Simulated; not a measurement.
This input for BiTe (WC-type structure) was spoiled on purpose:

```yaml
crystal:
  lattice:
    - [4.149757626236, 0.0, 0.0]
    - [-2.074878813118, 3.593795523869, 0.0]
    - [0.0, 0.0, 4.440507289]
  atoms:
    - { symbol: Bi, position: [-3.700743415525e-17, 0.0, 0.0] }
    - { symbol: Te, position: [0.6666666666667, 0.3333333333333, 0.5] }
basis:
  ecutwfc: "120 eV"
  ecutrho_ratio: 4
kpoints:
  mp_grid: { grid: [10, 10, 8] }
hamiltonian:
  xc: pbe
scf:
  occupations: { method: gaussian, width: 0.05 }
  max_iter: 100
output:
  forces: true
  stress: true
```

Launched as:
```sh
dft run input.yaml --threads 2 --pin off --max-ram 2662MiB --backend cpu --events-out ev --progress --plain --runs-dir out
```

What is wrong with it?

A cutoff far too low. Against the sound input: basis.ecutwfc: 420 → "120 eV" (the cap on iterations is only a precaution).

What the program printed:

```
Warning: basis.ecutwfc = 120 eV is below the records' recommended 420 eV, and the density's cutoff is lower with it unless basis.ecutrho_ratio is high enough to keep the records' density cutoff: compare with a run at a higher cutoff
Warning: basis.ecutrho_ratio = 4 (ecutrho = 480 eV) is below the records' recommended 1680 eV
```

SCF trace (energy estimate counted from the last row):
```tsv
iteration	ΔE (eV)	density residual (eV)
1	-78.485	1.30e2
2	-20.617	3.48e1
3	-0.347	3.65e-1
4	-0.029	7.39e-2
5	-0.010	2.01e-3
6	-0.009	7.65e-5
7	-0.009	1.33e-5
8	0.000	1.44e-6
9	0.000	9.95e-8
```

```
SCF 1 converged in 9 iterations: F = -19019.904094 eV  dr2 = 9.95e-8
SCF converged after 9 iterations
Free energy (F): -19019.904094 eV
E sigma→0 (E₀):  -19019.903008 eV
Entropy (-TS):   -0.002171 eV (-1.085 meV/atom)
Fermi energy:    9.227863 eV
--- Forces (eV/Å), atoms counted from 1 ---
  atom   1  Bi     0.00000000     0.00000000     0.00000000
  atom   2  Te     0.00000000     0.00000000     0.00000000
--- Stress (GPa, compression-positive) ---
      -18.883274       0.000000       0.000000
        0.000000     -18.883274       0.000000
        0.000000       0.000000     -38.393165
  P = ⅓ Tr σ = -25.3866 GPa (-253.866 kbar)
```

The run converged all the same; its pressure of -25 GPa shows the fault against the sound run's. Its energy lies 178297 meV/atom from the sound one. It ran for 1.5 s on 2 threads of Arm Neoverse V1, on a shared host, peak memory 0.28 GiB. The run before the change (PBE, 420 eV, 10×10×8 mesh) gave:

| run | P (GPa) | gap on the mesh (eV) | cell moment (μB) | largest force component (eV/Å) |
| --- | --- | --- | --- | --- |
| sound | 0.0 | metal | – | 0.000 |
| spoiled | -25.4 | metal | – | 0.000 |

The start was a prototype's sites filled with these elements. The Crystallography Open Database lists the compound in space groups P-3m1, Fm-3m (rock salt), so this is a trial structure.

Of that run: The cell is a metal with an odd number of electrons, and spin polarisation wasn't tried.
